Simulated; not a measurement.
## Polymorphs of AlB2Ru2

The calculation used DFT PBE, scalar-relativistic, plane waves, PAW. All cells share a 420 eV cutoff and Γ-centred k meshes spaced at most about 0.3 Å⁻¹ (about 0.25 or finer for metals, 2π included). No spin polarisation.

The zero of energy is the elements' standard structures at the same level; no fitted shifts are applied.

Temperature and zero-point effects are left out. Larger cells and other orderings weren't all tried, so the list isn't exhaustive. The k mesh leaves some 4 meV/atom of noise in the energy of each metallic cell.

Invented guesses were relaxed alike, and ends that match in structure were merged. ΔE counts from the first row. Coordination counts B atoms around Al and Ru (those within 1.25 times the shortest such distance or 1.15 times the sum of covalent radii, 1.27 where that leaves under three; a plus sign parts nearer from farther groups; the shortest distance is added where it exceeds 1.18 times the sum of covalent radii; a slash parts the counts of unlike sites). The ends were matched against large subsets of the Crystallography Open Database and the Materials Project, so a missing match doesn't prove that a structure is unreported.

```tsv
#	reached from	type and space group	atoms	Å³/atom	coordination	ΔE (meV/atom)	gap on mesh (eV)	in databases
1	SmGa2Pd2 type (I4/mmm)	I4/mmm (No. 139)	5	11.5	Al 8+2 from 2.8 Å, Ru 4	0	0.00	no match
2	TbAl2Si2 type (P-3m1)	P-3m1 (No. 164)	5	11.4	Al 6 from 2.4 Å, Ru 4+1	4	0.00	no match
3	Sr2ZnP2 type (P-6m2)	P-6m2 (No. 187)	5	11.6	Al 3, Ru 6	429	0.00	no match
4	random cell	P6mm (No. 183)	5	11.8	Al 6, Ru 6/12+12 from 4.3 Å	499	0.00	no match
```

The first two are tied within the noise. The first: Space group I4/mmm (No. 139), tetragonal, a = 3.771 Å, c = 8.074 Å. Al has 8 Ru at 2.76 Å, 8 B at 2.81 Å and 2 B at 3.16 Å; B has 1 B at 1.75 Å, 4 Ru at 2.21 Å, 4 Al at 2.81 Å and 1 Al at 3.16 Å; Ru is surrounded by 4 B at 2.21 Å, 4 Ru at 2.67 Å and 4 Al at 2.76 Å. Its energy over the elements is −0.13 eV/atom. Whether it is stable depends on the other phases of the system, which aren't compared here. An observed structure of this formula, if there is one, may be missing.

Space group I4/mmm (No. 139). a = 3.771 Å, b = 3.771 Å, c = 8.074 Å, α = 90.00°, β = 90.00°, γ = 90.00°
```tsv
atom	site	symmetry	x	y	z
Al	2a	4/mmm	0.0000	0.0000	0.0000
B	4e	4mm	0.5000	0.5000	0.1083
Ru	4d	-4m2	0.0000	0.5000	0.2500
```

The second: Space group P-3m1 (No. 164), trigonal, a = 3.703 Å, c = 4.797 Å. Al is surrounded by 6 B at 2.42 Å and 6 Ru at 2.59 Å; B has 4 Ru at 2.16–2.19 Å, 3 Al at 2.42 Å and 1 Ru at 2.60 Å; Ru has 4 B at 2.16–2.19 Å, 3 Al at 2.59 Å, 1 B at 2.60 Å and 3 Ru at 2.84 Å. Counting B atoms around Al and Ru, the first has Al 8+2 from 2.8 Å, Ru 4 and the second has Al 6 from 2.4 Å, Ru 4+1. The first holds B–B pairs (shortest 1.75 Å); in the second the shortest B–B distance is 3.12 Å. Cells relaxed within their symmetry can be saddle points.

Space group P-3m1 (No. 164). a = 3.703 Å, b = 3.703 Å, c = 4.797 Å, α = 90.00°, β = 90.00°, γ = 120.00°
```csv
atom,site,symmetry,x,y,z
Al,1a,-3m.,0.0000,0.0000,0.0000
B,2d,3m.,0.3333,0.6667,0.2374
Ru,2d,3m.,0.3333,0.6667,0.6946
```
